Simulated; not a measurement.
An unnamed-code input:

```yaml
crystal:
  lattice:
    - [0.0, 1.9656924891, 1.9656924891]
    - [1.9656924891, 0.0, 1.9656924891]
    - [1.9656924891, 1.9656924891, 0.0]
  atoms:
    - { symbol: Zn, position: [0.0, 0.0, 0.0] }
hamiltonian:
  xc: hse06
  pseudopotentials:
    kind: paw
    paw:
      Zn: "pseudopotentials/Zn.paw"
basis:
  ecutwfc: 420
  fft_grid_basis: typed
kpoints:
  mp_grid: { grid: [7, 7, 7], shift: [0, 0, 0] }
magnetization:
  spin_polarized: false
scf:
  occupations: { method: fermi_dirac, width: 0.1 }
```

Output

```
Engine: dft, aarch64-unknown-linux-gnu
Pseudopotentials: kind: paw
Pseudopotential: Zn, paw, valence charge 12, recommended cutoff 420 eV (normal) 
Functional definition: HSE06
  parameter a = 0.25
  parameter omega = 0.11/bohr
  exchange = pbe_x - a*pbe_x_sr(omega) + a*exact_x_sr(omega)
  correlation = pbe_c
Crystal: 1 atoms, lattice volume = 15.191 Å³
Basis set: ecut = 420 eV, 307 PW (Γ)
Bands: 10, of which v1, the nominal top of the filled ones, is band 6 counted from 1 (5 counted from 0)
Symmetry: 48 space group operations
Space group: Fm-3m (ITA 225), of the structure as read, at distance tolerance 2.5e-5 Å
k-points: 20 of 343
Non-local potential: Zn, projectors of the file, l = 0: 2, l = 1: 2, l = 2: 3, l = 3: 1
PAW form: soft (Blöchl's): semilocal exchange-correlation on the pseudo side does not see the compensation charge
PAW frozen core: Zn, regenerated for the run's functional, and the local potential with it (the file was generated under x = pbe(κ = 0.804, μ = 0.2195149727645171), c = pbe(β = 0.06672455060314922))
PAW one-centre angular grid: Zn, 590 points (default); XC on 64 Gauss nodes
Initial density: superposition of atomic densities (neutral atoms: chi_scale 0, normalization atom), corrected by the library's trained network
Initial wavefunctions: pseudopotential atomic-orbital guess
Functional: x = pbe(κ = 0.804, μ = 0.2195149727645171), c = pbe(β = 0.06672455060314922), warm-up for x = pbe(κ = 0.804, μ = 0.2195149727645171) + 0.25 (exact − pbe) at short range (hse, ω = 0.20786987370883472 Å⁻¹), c = pbe(β = 0.06672455060314922); HSE06 as pw.x's `hse` composes it (authors' and Libxc's form: `xc: wpbeh`)
SCF iter   1: F=—  HF=-3319.058276 eV  |F-HF|=—  |Δ(HF+E_count)|=         —  Δρ=3.57e-3  dr2=1.12e-3  ethr=1.77e-3  ⟨swp⟩=9.2  Hψ=1001  notcnv=0
SCF iter   2: F=—  HF=-3319.057990 eV  |F-HF|=—  |Δ(HF+E_count)|=   2.85e-4  Δρ=2.53e-3  dr2=4.94e-4  ethr=9.37e-6  ⟨swp⟩=4.0  Hψ=575  notcnv=0  defer=1
iter 3 solved again at ethr=3.68e-8 eV; its pass at ethr=4.12e-6 eV (dr2=4.42e-6 eV) is discarded
SCF iter   3: F=—  HF=-3319.057736 eV  |F-HF|=—  |Δ(HF+E_count)|=   2.54e-4  Δρ=2.99e-4  dr2=4.45e-6  ethr=3.68e-8  ⟨swp⟩=3.1  Hψ=782  notcnv=0  defer=1
SCF iter   4: F=-3319.057747 eV  HF=-3319.057747 eV  |F-HF|=5.16e-9  |Δ(HF+E_count)|=   1.04e-5  Δρ=4.89e-6  dr2=1.96e-9  ethr=3.68e-8  ⟨swp⟩=3.0  Hψ=351  notcnv=0  defer=1
SCF 1 converged in 4 iterations: F = -3319.057747 eV  dr2 = 1.96e-9
Initial density: handed on by an earlier stage of this run
Initial wavefunctions: those handed on with the density
Functional: x = pbe(κ = 0.804, μ = 0.2195149727645171) + 0.25 (exact − pbe) at short range (hse, ω = 0.20786987370883472 Å⁻¹), c = pbe(β = 0.06672455060314922); HSE06 as pw.x's `hse` composes it (authors' and Libxc's form: `xc: wpbeh`)
Exchange kernel: α = 0.2500, screened, ω = 0.2079 Å⁻¹, Wigner–Seitz truncation, v(0) = 1043.0987 eV·Å³, q-mesh 7×7×7, nearest image of the exchange supercell L = 19.46 Å, pair-density grid 12×12×12, without the augmentation charges, whose exchange is taken in its separable form by FFT convolution over the k-point mesh (sized by the pseudopotential files, 16×16×16 at the most), smooth part of the exact exchange by density-matrix convolution
Frozen-core exchange: fock
iter 1 solved again at ethr=8.10e-4 eV; its pass at ethr=1.00e-1 eV (dr2=9.72e-2 eV) is discarded
SCF iter   1: F=—  HF=-3319.006792 eV  |F-HF|=—  |Δ(HF+E_count)|=         —  Δρ=3.57e-2  dr2=1.06e-1  ethr=8.10e-4  ⟨swp⟩=2.8  Hψ=823  notcnv=0
SCF iter   2: F=—  HF=-3318.974583 eV  |F-HF|=—  |Δ(HF+E_count)|=   3.22e-2  Δρ=5.50e-3  dr2=3.65e-3  ethr=8.07e-4  ⟨swp⟩=3.0  Hψ=565  notcnv=0
SCF iter   3: F=—  HF=-3318.968344 eV  |F-HF|=—  |Δ(HF+E_count)|=   6.24e-3  Δρ=4.81e-3  dr2=1.77e-3  ethr=2.78e-5  ⟨swp⟩=4.0  Hψ=609  notcnv=0
SCF iter   4: F=—  HF=-3318.968207 eV  |F-HF|=—  |Δ(HF+E_count)|=   1.37e-4  Δρ=4.13e-4  dr2=5.64e-4  ethr=1.22e-5  ⟨swp⟩=2.0  Hψ=322  notcnv=0
SCF iter   5: F=—  HF=-3318.973135 eV  |F-HF|=—  |Δ(HF+E_count)|=   4.93e-3  Δρ=2.30e-3  dr2=3.86e-4  ethr=7.78e-8  ⟨swp⟩=4.4  Hψ=685  notcnv=0
SCF iter   6: F=—  HF=-3318.972982 eV  |F-HF|=—  |Δ(HF+E_count)|=   1.53e-4  Δρ=1.91e-4  dr2=6.37e-6  ethr=7.78e-8  ⟨swp⟩=4.0  Hψ=572  notcnv=0
SCF iter   7: F=-3318.973008 eV  HF=-3318.973013 eV  |F-HF|=4.79e-6  |Δ(HF+E_count)|=   3.09e-5  Δρ=2.34e-4  dr2=3.90e-6  ethr=2.03e-8  ⟨swp⟩=4.0  Hψ=444  notcnv=0
SCF 2 stopped early in 7 iterations: F = -3318.973008 eV  dr2 = 3.90e-6
hybrid outer 1: dexx = +5.169e-3 eV, tail = 4.49e-5 eV
Exchange kernel: α = 0.2500, screened, ω = 0.2079 Å⁻¹, Wigner–Seitz truncation, v(0) = 1043.0987 eV·Å³, q-mesh 7×7×7, nearest image of the exchange supercell L = 19.46 Å, pair-density grid 12×12×12, without the augmentation charges, whose exchange is taken in its separable form by FFT convolution over the k-point mesh (sized by the pseudopotential files, 16×16×16 at the most), smooth part of the exact exchange by density-matrix convolution
Frozen-core exchange: fock
SCF iter   1: F=—  HF=-3318.972814 eV  |F-HF|=—  |Δ(HF+E_count)|=         —  Δρ=7.44e-5  dr2=7.29e-7  ethr=1.87e-6  ⟨swp⟩=3.1  Hψ=433  notcnv=0
SCF iter   2: F=—  HF=-3318.972816 eV  |F-HF|=—  |Δ(HF+E_count)|=   1.32e-6  Δρ=3.64e-5  dr2=1.65e-7  ethr=5.06e-9  ⟨swp⟩=4.0  Hψ=562  notcnv=0
iter 3 solved again at ethr=7.41e-11 eV; its pass at ethr=1.21e-9 eV (dr2=8.89e-9 eV) is discarded
SCF iter   3: F=-3318.972816 eV  HF=-3318.972816 eV  |F-HF|=7.95e-9  |Δ(HF+E_count)|=   3.22e-8  Δρ=1.57e-5  dr2=1.46e-8  ethr=7.41e-11  ⟨swp⟩=3.5  Hψ=830  notcnv=0
eigensolver tolerance schedule calibrated: the retry pair's looser diagonalisation under-reported the residual by θ = 0.26 (0.22/decade); ethr = c·dr2/N_el runs at the constant in force after the calibration composes with the one it found (an armed cap, an earlier calibration), c = 2.2e-2
SCF 3 converged in 3 iterations: F = -3318.972816 eV  dr2 = 1.46e-8
hybrid outer 2: dexx = +6.809e-7 eV, tail = 5.00e-8 eV, Δε = 8.08e-3 eV (about 3.73e-4 eV left of the loop's levels)
hybrid SCF converged: 2 outer / 10 inner (+4 warm-up), last move |dexx| = 6.81e-7 eV, tail = 5.00e-8 eV
Stability not checked: this state was not tested for a lower state beside it, because the functional holds exact exchange (a hybrid, or Hartree-Fock), whose exchange loop this test does not read (fock_operator; see scf.lower_state_search)
Free energy (F): -3318.972816 eV
Frozen-core exchange: fock
Harris-Foulkes:  -3318.972816 eV  (|F-HF|=7.95e-9)
Internal energy: -3318.972092 eV  (E = F + TS)
E sigma→0 (E₀):  -3318.972454 eV
Entropy (-TS):   -0.000724 eV (-0.724 meV/atom)
Fermi energy:    10.939789 eV
--- Per-component energies (eV) ---
  E_band       = 24.855208
  E_kinetic    = 130.423654
  E_local      = -1540.380376  (includes V_loc(G=0)·N_el)
  E_nonlocal   = 615.274287
  E_hartree    = 650.208868
  E_xc         = -108.997281
  E_vxc        = -41.825515  (∫ρ·V_xc dr)
  E_exx        = -41.433118  (= α·E_x^exact, valence–valence)
  E_paw        = -1815.600689  (= ΣΔE_a)
  E_vpaw       = -356.184056  (= ΣTr[D̂ρ^β])
  E_aug_tail   = -0.000373  (compensation charges beyond the density's cutoff)
  E_ewald      = -1209.107730
  E_core_change = 0.640667  (= ΣΔE_core)
  E_smearing   = -0.000724  (= −TS)
  E_closure    = -0.000000  (closes the sum)
  Σ components = -3318.972816   (vs F -3318.972816, Δ=0.00e0)
--- Band table (eV; the first three rows and the last of 20) ---
  k-point 0: bands = ["-0.6881", "1.0645", "1.0645", "1.0645", "1.4402", "1.4402", "30.3677", "30.4717"]
  k-point 1: bands = ["-0.0325", "1.0585", "1.1233", "1.1233", "1.4333", "1.4333", "24.1497", "29.1058"]
  k-point 2: bands = ["0.5695", "1.1327", "1.1327", "1.5475", "1.5475", "2.4725", "17.3522", "27.8930"]
  k-point 19: bands = ["0.7468", "0.9078", "1.1487", "1.4863", "1.7773", "12.0773", "12.8104", "14.6762"]
  guard bands above this table: 2 of the run's 10 bands. The solve was not asked for them (output.publish_guard_bands: true or output.eigenvalues: true publishes all)
```

Launched by

```sh
dft run input.yaml --threads 4 --pin off --max-ram 8192MiB --backend cpu --events-out ev --progress --plain --runs-dir out
```

On 4 threads of Arm Neoverse V1 (shared host) this took about 3.1 s of wall time and 9 s of CPU time, with 0.67 GiB at the peak.
